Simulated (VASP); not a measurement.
# Ni (Fm-3m) in VASP: notebook

The runs below take Ni through single point, with PBEsol.

Program: VASP 6.6.1. These are calculated values, not measurements. Logs are shortened: lines on timing, memory, paths and dates and some standing lists are left out, and cuts for length are marked.

## (1) The structure

The structure is cubic, space group Fm-3m (No. 225). The conventional cell has a = 3.520 Å, b = 3.520 Å, c = 3.520 Å, α = 90.00°, β = 90.00°, γ = 90.00°. Ni (site symmetry m-3m) is surrounded by 12 Ni at 2.49 Å.

The cell was built by a generator and needn't be a form met in nature.

## (2) Single point, PBEsol, collinear spin, ferromagnetic start

File INCAR:

```
ALGO = Normal
EDIFF = 1E-7
ENCUT = 520
GGA = PS
ISIF = 2
ISMEAR = 1
ISPIN = 2
LASPH = T
LCHARG = F
LMAXMIX = 4
LORBIT = 11
LREAL = F
LWAVE = F
MAGMOM = 0.8
NBANDS = 15
NELM = 120
PREC = Accurate
SIGMA = 0.1
```

File KPOINTS:

```
k-points
0
Gamma
  31 31 31
```

File POSCAR:

```
Ni
1.0
    0.0000000000      1.7600000000      1.7600000000
    1.7600000000      0.0000000000      1.7600000000
    1.7600000000      1.7600000000      0.0000000000
Ni
1
Direct
    0.0000000000      0.0000000000      0.0000000000
```

Potentials or basis: VASP PAW PBE potentials, release 64 (Ni).

The run is started by

```sh
cat potpaw_PBE.64/Ni/POTCAR > POTCAR
mpirun -np 1 vasp_std > vasp.out
```

OUTCAR:

```text
EDIFF = 1E-7
   ENCUT = 520
   GGA = PS
   ISIF = 2
   ISMEAR = 1
   ISPIN = 2
   LASPH = T
   LORBIT = 11
   LREAL = F
   NELM = 120
   PREC = Accurate

 ion  position               nearest neighbor table
   1  0.000  0.000  0.000-

  LATTYP: Found a face centered cubic cell.
 ALAT       =     3.5200000000

  Lattice vectors:

 A1 = (   0.0000000000,   1.7600000000,   1.7600000000)
 A2 = (   1.7600000000,   0.0000000000,   1.7600000000)
 A3 = (   1.7600000000,   1.7600000000,   0.0000000000)

Analysis of symmetry for initial positions (statically):
=====================================================================
 Subroutine PRICEL returns:
 Original cell was already a primitive cell.

 Routine SETGRP: Setting up the symmetry group for a
 face centered cubic supercell.

 Subroutine GETGRP returns: Found 48 space group operations
 (whereof 48 operations were pure point group operations)
 out of a pool of 48 trial point group operations.

The static configuration has the point symmetry O_h .

Analysis of symmetry for dynamics (positions and initial velocities):
=====================================================================
 Subroutine PRICEL returns:
 Original cell was already a primitive cell.

 Routine SETGRP: Setting up the symmetry group for a
 face centered cubic supercell.

 Subroutine GETGRP returns: Found 48 space group operations
 (whereof 48 operations were pure point group operations)
 out of a pool of 48 trial point group operations.

The dynamic configuration has the point symmetry O_h .

Analysis of structural, dynamic, and magnetic symmetry:
=====================================================================
 Subroutine PRICEL returns:
 Original cell was already a primitive cell.

 Routine SETGRP: Setting up the symmetry group for a
 face centered cubic supercell.

 Subroutine GETGRP returns: Found 48 space group operations
 (whereof 48 operations were pure point group operations)
 out of a pool of 48 trial point group operations.

The overall configuration has the point symmetry O_h .

 Subroutine INISYM returns: Found 48 space group operations
 (whereof 48 operations are pure point group operations),
 and found     1 'primitive' translations

----------------------------------------------------------------------------------------

                                     Primitive cell

  volume of cell :      10.9036

  direct lattice vectors                    reciprocal lattice vectors
     0.000000000  1.760000000  1.760000000    -0.284090909  0.284090909  0.284090909
     1.760000000  0.000000000  1.760000000     0.284090909 -0.284090909  0.284090909
     1.760000000  1.760000000  0.000000000     0.284090909  0.284090909 -0.284090909

  length of vectors
     2.489015870  2.489015870  2.489015870     0.492059889  0.492059889  0.492059889

  position of ions in fractional coordinates (direct lattice)
     0.000000000  0.000000000  0.000000000

  ion indices of the primitive-cell ions
   primitive index   ion index
                 1           1

----------------------------------------------------------------------------------------

 KPOINTS: k-points

Automatic generation of k-mesh.
 Grid dimensions read from file:
 generate k-points for:   31   31   31

 Generating k-lattice:

  Cartesian coordinates                     Fractional coordinates (reciprocal lattice)
    -0.009164223  0.009164223  0.009164223     0.032258065  0.000000000  0.000000000
     0.009164223 -0.009164223  0.009164223     0.000000000  0.032258065  0.000000000
     0.009164223  0.009164223 -0.009164223     0.000000000  0.000000000  0.032258065

  Length of vectors
     0.015872900  0.015872900  0.015872900

  Shift w.r.t. Gamma in fractional coordinates (k-lattice)
     0.000000000  0.000000000  0.000000000

 Subroutine IBZKPT returns following result:
 ===========================================

 Found    816 irreducible k-points:

 Following reciprocal coordinates:
            Coordinates               Weight
  0.000000  0.000000  0.000000      1.000000
  0.032258  0.000000  0.000000      8.000000
  0.064516  0.000000  0.000000      8.000000
  0.096774  0.000000  0.000000      8.000000
  0.129032  0.000000  0.000000      8.000000
  0.161290  0.000000  0.000000      8.000000
[... 16 lines left out ...]
  0.225806  0.032258  0.000000     24.000000
  0.258065  0.032258  0.000000     24.000000
 [... further k-points ...]
   k-points           NKPTS =    816   k-points in BZ     NKDIM =    816   number of bands    NBANDS=     15
   number of dos      NEDOS =    301   number of ions     NIONS =      1
   total plane-waves  NPLWV =   8000
   dimension x,y,z NGX =    20 NGY =   20 NGZ =   20
   dimension x,y,z NGXF=    40 NGYF=   40 NGZF=   40
   ions per type =               1
   NGX,Y,Z   is equivalent  to a cutoff of  13.36, 13.36, 13.36 a.u.
   NGXF,Y,Z  is equivalent  to a cutoff of  26.72, 26.72, 26.72 a.u.
 SYSTEM =  unknown system
   PREC   = accura    normal or accurate (medium, high low for compatibility)
   ISTART =      0    job   : 0-new  1-cont  2-samecut
   ICHARG =      2    charge: 1-file 2-atom 10-const
   ISPIN  =      2    spin polarized calculation?
   LNONCOLLINEAR =      F non collinear calculations
   LSORBIT =      F    spin-orbit coupling
   LASPH  =      T    aspherical Exc in radial PAW
   ENCUT  =  520.0 eV  38.22 Ry    6.18 a.u.   4.63  4.63  4.63*2*pi/ulx,y,z
   NELM   =    120;   NELMIN=  2; NELMDL= -5     # of ELM steps
   EDIFF  = 0.1E-06   stopping-criterion for ELM
   LREAL  =      F    real-space projection
[... 7 lines left out ...]
   TEBEG  =    0.0;   TEEND  =   0.0 temperature during run
   PSTRESS=    0.0 pullay stress
   NELECT =      10.0000    total number of electrons
   NUPDOWN=      -1.0000    fix difference up-down
   EMIN   =  10.00;   EMAX   =-10.00  energy-range for DOS
   EFERMI =   0.00;   METHOD = LEGACY
   ISMEAR =     1;   SIGMA  =   0.10  broadening in eV -4-tet -1-fermi 0-gaus
   EFERMI_NEDOS =   21; number of points for ismear=-14 and -15
   IALGO  =     38    algorithm
   IMIX   =      4    mixing-type and parameters
     AMIX     =   0.40;   BMIX     =  1.00
     AMIX_MAG =   1.60;   BMIX_MAG =  1.00
  volume/ion in A,a.u.               =      10.90        73.58
  Fermi-wavevector in a.u.,A,eV,Ry     =   1.590568  3.005737 34.421456  2.529906
  Thomas-Fermi vector in A             =   2.689243
   LORBIT       =     11    0 simple, 1 ext, 2 COOP (PROOUT), +10 PAW based schemes
   GGA     = PS    functional components
   LHFCALC =     F    Hartree Fock is set to
   AEXX    =    0.0000 exact exchange contribution
   IVDW    =     0    specifies the selected vdW correction
   LEPSILON=     F    determine dielectric tensor
   LRPA    =     F    only Hartree local field effects (RPA)
 spin polarized calculation
 Methfessel and Paxton  Order N= 1 SIGMA  =   0.10
  energy-cutoff  :      520.00
  volume of cell :       10.90
 maximum number of plane-waves:       306
   NGX =  9   NGY =  9   NGZ =  9

 number of electron      10.0000009 magnetization       0.6402287

 Free energy of the ion-electron system (eV)
  ---------------------------------------------------
  ext. energy  EPLUGINS =         0.00000000
  ---------------------------------------------------
  free energy    TOTEN  =        -6.11769082 eV

  energy without entropy =       -6.11779786  energy(sigma->0) =       -6.11772650

 E-fermi :   9.1662     XC(G=0): -13.4224

 val. band max:        9.1658122883   @ k =   0.4516   0.2903   0.0645
 cond. band min:       9.1666836287   @ k =   0.4194   0.2903   0.0645
 fundamental gap:      0.0008713404
 Fermi energy:         9.1662258152

 spin component 1

 k-point     1 :       0.0000    0.0000    0.0000
  band No.  band energies     occupation
      1       0.1141      1.00000
      2       6.7229      1.00000
      3       6.7229      1.00000
      4       6.7229      1.00000
      5       7.8950      1.00000
      6       7.8950      1.00000
      7      32.8375      0.00000
      8      36.6584      0.00000
      9      36.6584      0.00000
     10      36.6584      0.00000
     11      39.5641      0.00000
     12      39.5641      0.00000
     13      39.5641      0.00000
     14      42.6046      0.00000
     15      48.8273      0.00000
[... 397 lines left out ...]
 k-point    24 :       0.2581    0.0323    0.0000
  band No.  band energies     occupation
      1       2.3335      1.00000
      2       6.3784      1.00000
      3       6.9531      1.00000
      4       6.9642      1.00000
      5       7.8897      1.00000
      6       8.0323      1.00000
      7      23.6758      0.00000
      8      32.6392      0.00000
      9      33.4108      0.00000
     10      35.8961      0.00000
     11      38.7463      0.00000
     12      41.0206      0.00000
     13      41.6608      0.00000
     14      45.4261      0.00000
     15      47.5575      0.00000

 [... further k-points ...]

 spin component 2

 k-point     1 :       0.0000    0.0000    0.0000
  band No.  band energies     occupation
      1       0.1008      1.00000
      2       7.4645      1.00000
      3       7.4645      1.00000
      4       7.4645      1.00000
      5       8.5164      1.00000
      6       8.5164      1.00000
      7      32.7198      0.00000
      8      36.6592      0.00000
      9      36.6592      0.00000
     10      36.6592      0.00000
     11      39.6843      0.00000
     12      39.6843      0.00000
     13      39.6843      0.00000
     14      42.5120      0.00000
     15      49.0186      0.00000
[... 397 lines left out ...]
 k-point    24 :       0.2581    0.0323    0.0000
  band No.  band energies     occupation
      1       2.3475      1.00000
      2       7.0239      1.00000
      3       7.6479      1.00000
      4       7.6652      1.00000
      5       8.5609      1.00000
      6       8.7077      1.00000
      7      23.8310      0.00000
      8      32.5744      0.00000
      9      33.5135      0.00000
     10      35.9806      0.00000
     11      38.7735      0.00000
     12      41.0468      0.00000
     13      41.6779      0.00000
     14      45.5453      0.00000
     15      47.6792      0.00000

 [... further k-points ...]
[... 5 lines left out ...]
  --------------------------------------------------------------------------------------
  -------------------------------------------------------------------------------------
  Total       -0.6765328     -0.6765328     -0.6765328     -0.0000000      0.0000000      0.0000000
  in kB      -99.4103172    -99.4103172    -99.4103172     -0.0000000      0.0000000      0.0000000
  external PRESSURE =     -99.4103172 kB  Pullay stress =       0.0000000 kB

 VOLUME and BASIS-vectors are now :
 -----------------------------------------------------------------------------
  energy-cutoff  :      520.00
  volume of cell :       10.90
      direct lattice vectors                 reciprocal lattice vectors
     0.000000000  1.760000000  1.760000000    -0.284090909  0.284090909  0.284090909
     1.760000000  0.000000000  1.760000000     0.284090909 -0.284090909  0.284090909
     1.760000000  1.760000000  0.000000000     0.284090909  0.284090909 -0.284090909

 POSITION                                       TOTAL-FORCE (eV/Angst)
 -----------------------------------------------------------------------------------
      0.00000      0.00000      0.00000         0.000000      0.000000      0.000000
 -----------------------------------------------------------------------------------
    total drift:                                0.000000     -0.000000      0.000000

  FREE ENERGIE OF THE ION-ELECTRON SYSTEM (eV)
  ---------------------------------------------------
  free  energy   TOTEN  =        -6.1176908177 eV

  energy  without entropy=       -6.1177978571  energy(sigma->0) =       -6.11772650

 total charge

# of ion       s       p       d       tot
------------------------------------------
    1        0.500   0.501   8.308   9.309

 magnetization (x)

# of ion       s       p       d       tot
------------------------------------------
    1       -0.006  -0.024   0.680   0.650
```

Wall time 6.4 min (1 thread of Intel Xeon Platinum 8259CL at 2.50GHz (Skylake/Cascade Lake), shared host); peak memory 0.3 GiB.

Results:

- Free energy: -6.1177 eV
- Pressure: -9.9 GPa
- Band gap on the k mesh: none (metal or under the smearing width)
- Net moment: 0.64 μB per cell
- Site moments: Ni +0.65 μB
- Valence electrons inside the program's atomic spheres: Ni 9.31

Levels at points of the mesh, in eV from the Fermi level:
Spin up:
```
           k point  band 1  band 2  band 3  band 4  band 5  band 6  band 7  band 8  band 9  band 10
(0.00, 0.00, 0.00)   -9.05   -2.44   -2.44   -2.44   -1.27   -1.27   23.67   27.49   27.49    27.49
```
Spin down:
```
           k point  band 3  band 4  band 5  band 6  band 7  band 8
(0.00, 0.00, 0.00)   -1.70   -1.70   -0.65   -0.65   23.55   27.49
```

Caveat: the PAW data sets were made with another functional, which shifts forces and pressure a little.

## (3) Single point, PBEsol

File INCAR:

```
ALGO = Normal
EDIFF = 1E-7
ENCUT = 520
GGA = PS
ISIF = 2
ISMEAR = 1
LASPH = T
LCHARG = F
LREAL = F
LWAVE = F
NBANDS = 11
NELM = 120
PREC = Accurate
SIGMA = 0.1
```

KPOINTS is that of step 2.

POSCAR is that of step 2.

Potentials or basis: VASP PAW PBE potentials, release 64 (Ni).

The run is started by

```sh
cat potpaw_PBE.64/Ni/POTCAR > POTCAR
mpirun -np 1 vasp_std > vasp.out
```

It took 97 s on 1 thread of Intel Xeon Platinum 8259CL at 2.50GHz (Skylake/Cascade Lake), shared host; peak memory 0.21 GiB.

It converged, with:

```yaml
Free_energy: -6.0622 eV
Pressure: -11.2 GPa
Band_gap_on_the_k_mesh: none (metal or under the smearing width)
```

Levels at points of the mesh, in eV from the Fermi level:
```tsv
k point	band 1	band 2	band 3	band 4	band 5	band 6	band 7	band 8	band 9	band 10
(0.00, 0.00, 0.00)	-8.85	-1.84	-1.84	-1.84	-0.73	-0.73	23.82	27.70	27.70	27.70
```

Caveat: the PAW data sets were made with another functional, which shifts forces and pressure a little; the run has no spin polarisation.
